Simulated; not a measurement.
**RbMgCO3F: ⁸⁷Rb nuclear quadrupole resonance**

Cell: a diffraction structure from the COD, ions relaxed with PBE at fixed cell.

Space group P-62m (No. 189); a = 9.0160, c = 3.9403 Å, γ = 120.00°.

| site | Wyckoff | site symmetry | x | y | z |
| --- | --- | --- | --- | --- | --- |
| Rb | 3f | m2m | 0.0000 | 0.3847 | 0.0000 |
| Mg | 3g | m2m | 0.0000 | 0.7211 | 0.5000 |
| C7 | 2d | -6.. | 0.3333 | 0.6667 | 0.5000 |
| C9 | 1b | -62m | 0.0000 | 0.0000 | 0.5000 |
| O10 | 6k | m.. | 0.2001 | 0.6841 | 0.5000 |
| O16 | 3g | m2m | 0.0000 | 0.1433 | 0.5000 |
| F | 3f | m2m | 0.2765 | 0.2765 | 0.0000 |

One atom of each set is listed.

Computed with an electronic-structure code: DFT, r2SCAN, plane waves and PAW, scalar-relativistic, 500 eV cutoff, Γ-centred 3×3×6 k-points, Fermi–Dirac smearing 0.02 eV.

⁸⁷Rb: I = 3/2, Q = 133.5 mb (year-2017 value). Static lattice, zero field.

(1) Predict the zero-field ⁸⁷Rb lines of each site.

(2) And for ⁸⁵Rb (I = 5/2, Q = 276.0 mb) on Rb?

Results:

(1) For I = 3/2 there is one line, ν = (|C_Q|/2)(1 + η²/3)^½.

| site | atoms | V_zz (10²¹ V/m²) | C_Q (MHz) | η | line frequencies (MHz) |
| --- | --- | --- | --- | --- | --- |
| Rb | 3 | -2.82 | -9.10 | 0.04 | 4.55 |

(2) C_Q scales with Q to -18.8 MHz, with lines at 2.83, 5.64 MHz.

The largest force is 0.5 eV/Å, so the atoms aren't at the calculated equilibrium and relaxing them would move these values. Without spin–orbit coupling (the program notes it for Rb) the gradients can shift by some per cent, and by up to a factor of two, as the program warns.

Run time: the run behind this (21 atoms in its input) took 85 s of wall time on one thread of AMD EPYC 7R43 (Zen 3), with a peak memory of 1.3 GiB. Command: `dft run input.yaml --threads 1 --pin off --max-ram 2560MiB --backend cpu --events-out ev --progress --plain --runs-dir out`. The host was shared, so the time is rough. The program was a development build.
